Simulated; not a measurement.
Computed with an electronic-structure code, DFT PBE, scalar-relativistic, plane waves, PAW. Settings: cutoff 420 eV, Γ-centred meshes spaced at most about 0.3 Å⁻¹, and about 0.25 Å⁻¹ or finer for metals (2π included), Gaussian smearing. No spin polarisation.

Temperature and zero-point effects are left out.

Task: Which of these relaxed structures of RbAl₂ is the lowest in energy?
A.

Space group P6/mmm (No. 191). a = 4.538 Å, b = 4.538 Å, c = 5.955 Å, α = 90.00°, β = 90.00°, γ = 120.00°
| atom | site | symmetry | x | y | z |
| --- | --- | --- | --- | --- | --- |
| Rb | 1a | 6/mmm | 0.0000 | 0.0000 | 0.0000 |
| Al | 2d | -6m2 | 0.3333 | 0.6667 | 0.5000 |

B.

Space group P6_3/mmc (No. 194). a = 3.320 Å, b = 3.320 Å, c = 16.616 Å, α = 90.00°, β = 90.00°, γ = 120.00°
| atom | site | symmetry | x | y | z |
| --- | --- | --- | --- | --- | --- |
| Rb | 2c | -6m2 | 0.3333 | 0.6667 | 0.2500 |
| Al | 4f | 3m. | 0.3333 | 0.6667 | 0.5635 |

C.

Space group I4/mmm (No. 139). a = 3.734 Å, b = 3.734 Å, c = 13.297 Å, α = 90.00°, β = 90.00°, γ = 90.00°
| atom | site | symmetry | x | y | z |
| --- | --- | --- | --- | --- | --- |
| Rb | 2a | 4/mmm | 0.0000 | 0.0000 | 0.0000 |
| Al | 4e | 4mm | 0.0000 | 0.0000 | 0.2799 |

Result: A. The next of these, C, lies 63 meV/atom higher. Forms: A AlB2 type, P6/mmm; C MoSi2 (C11b) type, I4/mmm; B P6_3/mmc. Counting all near atoms (those within 1.25 times the shortest distance at each site; a plus sign parts nearer from farther groups): A has Rb 12+6, Al 3; C has Rb 14, Al 4; B has Rb 12, Al 3+6. All come from invented guesses. Even the lowest of the cells shown lies +0.26 eV/atom against the elements.

Cells relaxed within their symmetry can be saddle points. Some candidate types were left out of the draw beforehand, so a known form may be missing.
